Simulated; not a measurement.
## Al$_{3}$GaO$_{6}$ (Cm) at 2 levels of theory

One geometry, relaxed with PBE; plane waves with PAW potentials, scalar-relativistic. No spin polarisation. Gaps are the least over mesh and band path; pressure is positive in compression.

```cif
data_structure
_symmetry_space_group_name_H-M 'Cm'
_symmetry_Int_Tables_number 8
_cell_length_a 12.0945
_cell_length_b 2.9826
_cell_length_c 5.7199
_cell_angle_alpha 90.000
_cell_angle_beta 103.692
_cell_angle_gamma 90.000
_cell_volume 200.47
loop_
_atom_site_label
_atom_site_type_symbol
_atom_site_symmetry_multiplicity
_atom_site_Wyckoff_symbol
_atom_site_fract_x
_atom_site_fract_y
_atom_site_fract_z
_atom_site_occupancy
Al1 Al 2 a 0.65667 0.00000 0.31392 1
Al2 Al 2 a 0.59203 0.50000 0.79711 1
Al3 Al 2 a 0.91273 0.00000 0.20782 1
Ga1 Ga 2 a 0.84297 0.50000 0.68386 1
O1 O 2 a 0.99476 0.50000 0.25759 1
O2 O 2 a 0.51030 0.00000 0.74552 1
O3 O 2 a 0.66991 0.50000 0.56169 1
O4 O 2 a 0.82422 0.00000 0.42287 1
O5 O 2 a 0.83878 0.00000 0.90050 1
O6 O 2 a 0.65763 0.50000 0.10913 1
```

```tsv
level	cutoff (eV)	k mesh	gap (eV)	pressure (GPa)
PBE	420	8×8×4	3.68	0.0
```

Q: What comes out on the same cell with r2SCAN?

A:
| level | cutoff (eV) | k mesh | gap (eV) | pressure (GPa) |
| --- | --- | --- | --- | --- |
| r2SCAN | 500 | 8×8×4 | 4.42 | -6.9 |

The structure comes from a generated guess; another structure or a mixture of phases may lie lower.

Wall-clock times with 10 atoms in the input, where recorded: PBE cell relaxation, 20 s; PBE single point, 68 s; r2SCAN single point, 1.8 min. They ran on 4 threads of Arm Neoverse V2. Launch command: `dft run input.yaml --threads 4 --pin off --max-ram 8192MiB --backend cpu --events-out ev --progress --plain --runs-dir out`. Each time covers all that its run computed. The hosts were shared, and the program was a development build.
